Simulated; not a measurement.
# WS2: the cell at several levels of theory

An exercise on one series of results from a longer session: the logs are not shown, and one member is left open.

Code: an electronic-structure code. PAW datasets, plane waves, zero pressure. No spin polarisation and no zero-point or thermal motion.

## Starting point

The sheet's in-plane cell has a = 3.601 Å, b = 3.601 Å (γ = 120.0°), and its outermost atoms lie 3.52 Å apart along the normal. Near W stand 6 S at 2.72 Å; near S stand 3 W at 2.72 Å.

Structure file:

```
CELL_PARAMETERS angstrom
3.60136 0.00000 0.00000
-1.80068 3.11887 0.00000
0.00000 0.00000 18.00000
ATOMIC_POSITIONS crystal
W 0.33333 0.66667 0.50000
S 0.66667 0.33333 0.59767
S 0.66667 0.33333 0.40233
```
Periodic in the plane only; c spans the vacuum.

Set-up of the first run:

Input file input.yaml:

```yaml
crystal:
  lattice:
    - [3.60135678, 0.0, 0.0]
    - [-1.80067839, 3.1188664596, 0.0]
    - [0.0, 0.0, 18.0]
  atoms:
    - { symbol: W, position: [0.3333333333, 0.6666666667, 0.5] }
    - { symbol: S, position: [0.6666666667, 0.3333333333, 0.5976745933] }
    - { symbol: S, position: [0.6666666667, 0.3333333333, 0.4023254067] }
  periodic: [true, true, false]
kpoints:
  mp_grid: { grid: [12, 12, 1] }
hamiltonian:
  xc: pbe
scf:
  occupations: { method: fermi_dirac, width: 0.02 }
relax:
  f_tol: 0.005
  cell: {}
output:
  write_density: true
  write_potential: true
  elf: true
  volumetric_format: npy
```

Among the steps run: Relaxation with PBE; r2SCAN: cell and atoms; PBEsol: cell and atoms; Relaxation with LDA; Relaxation with HSE06.

One of the session's tables, all rows but one given; the rest of the session is left out.

```
 level  a (Å)  area (Å²/atom)
   PBE  3.187           2.933
r2SCAN  3.180           2.920
PBEsol      ?               ?
   LDA  3.125           2.820
 HSE06  3.158           2.879
```

Q: Estimate the row for PBEsol from the others.

The run gave: a (Å): 3.146; area (Å²/atom): 2.856. In the column «a (Å)» it lies between LDA (3.125) and HSE06 (3.158).

**Reading.** The first relaxation changed the area by -21.7 % from the start. LDA gives the smallest cell and PBE the largest; they differ by 4.0 % in area, a mean of 2.0 % in length. The meshes differ: PBE 12×12×1, r2SCAN 12×12×1, PBEsol 12×12×1, LDA 12×12×1, HSE06 6×6×1.

To keep in mind: Warnings in the runs' records: band table not solved further, slab cell height set, xc potential rough in thin density.

Wall times with 3 atoms in the input: PBEsol relaxation, 7.1 s; LDA relaxation, 7.1 s; r2SCAN relaxation, 7.4 s; PBE relaxation, 10 s; HSE06 relaxation, 52 s. They ran on one NVIDIA H100 GPU, with 2 threads of AMD EPYC 7R13 (Zen 3). This isn't a like-for-like benchmark. The hosts were shared with other jobs. The program was a development build.
